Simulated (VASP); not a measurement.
# Settings for SiC: Bader charges

SiC, F-43m (no. 216), 2 atoms in the cell. R2SCAN, Bader analysis of the density; PAW potentials Si, C (PBE set). VASP 6.6.1.

Wanted: Bader charges within 0.02 e; Bader volumes within 2 %.

Bader charges: positive where electrons are lost; found after the run by Yu and Trinkle's weights, with regions from AECCAR0 + AECCAR2 (from CHGCAR where LAECHG is off, as in the naive input) and electrons from CHGCAR.

POSCAR:
```
SiC
1.0
    0.0000000000      2.1790000000      2.1790000000
    2.1790000000      0.0000000000      2.1790000000
    2.1790000000      2.1790000000      0.0000000000
Si C
1 1
Direct
    0.0000000000      0.0000000000      0.0000000000
    0.7500000000      0.7500000000      0.7500000000
```

The series start from Fine FFT grid: 48 × 48 × 48; Cutoff ENCUT (eV): 500; k mesh: 8 × 8 × 8; PREC: Accurate. Each series keeps the choices made before it, and each single choice may use up half of a tolerance.

## Fine FFT grid

| Fine FFT grid | Bader charges, largest deviation (e) | Bader volumes, largest deviation against the largest value | SCF iterations |
|---|---|---|---|
| 28 × 28 × 28 | 0.088 | 2 % | 19 |
| 36 × 36 × 36 | 0.058 | 1.4 % | 19 |
| 48 × 48 × 48 | 0.033 | 0.78 % | 19 |
| 70 × 70 × 70 | 0.012 | 0.29 % | 19 |
| 98 × 98 × 98 (reference) | 0.000 | 0 % | 19 |

Chosen: 98 × 98 × 98; the next looser run is off by more than half of the tolerance, so convergence isn't shown beyond this value.

## Cutoff ENCUT (eV)

| Cutoff ENCUT (eV) | Bader charges, largest deviation (e) | Bader volumes, largest deviation against the largest value | SCF iterations | Time (s) |
|---|---|---|---|---|
| 300 | 0.001 | 0.37 % | 19 | 42 |
| 400 | 0.004 | 0.056 % | 19 | 37 |
| 500 | 0.001 | 0.025 % | 19 | 51 |
| 700 (reference) | 0.000 | 0 % | 17 | 56 |

Chosen: 300, the loosest value from which every tighter one stays within half of the tolerance.

## k mesh

| k mesh | Bader charges, largest deviation (e) | Bader volumes, largest deviation against the largest value | SCF iterations | Time (s) |
|---|---|---|---|---|
| 4 × 4 × 4 | 0.018 | 0.38 % | 19 | 33 |
| 6 × 6 × 6 | 0.002 | 0.049 % | 19 | 37 |
| 8 × 8 × 8 | 0.001 | 0.012 % | 19 | 42 |
| 11 × 11 × 11 (reference) | 0.000 | 0 % | 19 | 44 |

Chosen: 6 × 6 × 6.

## PREC

| PREC | Bader charges, largest deviation (e) | Bader volumes, largest deviation against the largest value | SCF iterations | Time (s) |
|---|---|---|---|---|
| Accurate | 0.000 | 0 % | 19 | 37 |
| Normal | 0.001 | 0.049 % | 19 | 39 |

Chosen: Accurate; no other choice that stays within half of the tolerance saves 30 % of the time.

## All choices together

| Input | Bader charges, largest deviation (e) | Bader volumes, largest deviation against the largest value |
|---|---|---|
| pseudo valence density as the reference, default grid (naive) | 1.219 | 28 % |
| chosen settings | 0.000 | 0.41 % |
| reference settings throughout | 0.000 | 0 % |

The chosen settings stay within the tolerance of the reference run, but the reference itself isn't shown to be converged in: Fine FFT grid.

Values of the reference run: Bader charges: 2.781, -2.781 e; Bader volumes: 4.509, 16.18 Å³.

## The input

INCAR:
```
ALGO = Normal
EDIFF = 1E-6
ENCUT = 300
ISMEAR = 0
KPAR = 2
LAECHG = T
LASPH = T
LCHARG = T
LMIXTAU = T
LORBIT = 11
LREAL = F
LWAVE = F
METAGGA = R2SCAN
NBANDS = 11
NELM = 120
NGXF = 98
NGYF = 98
NGZF = 98
PREC = Accurate
SIGMA = 0.02
```

KPOINTS:
```
Automatic mesh
0
Gamma
  6 6 6
  0 0 0
```

Commands:
```
cat potpaw_PBE.64/Si/POTCAR potpaw_PBE.64/C/POTCAR > POTCAR
mpirun -np 2 vasp_std > vasp.out
# then, outside VASP: Bader regions from AECCAR0 + AECCAR2, electrons from CHGCAR
```

Limits: the charges usually drift with the spacing of the fine grid, so the finest grid run can still be off by some thousandths to hundredths of an electron.

The chosen input took VASP 6.6.1 37 s on 2 cores (Intel Xeon Platinum 8488C (Sapphire Rapids)), a shared host.
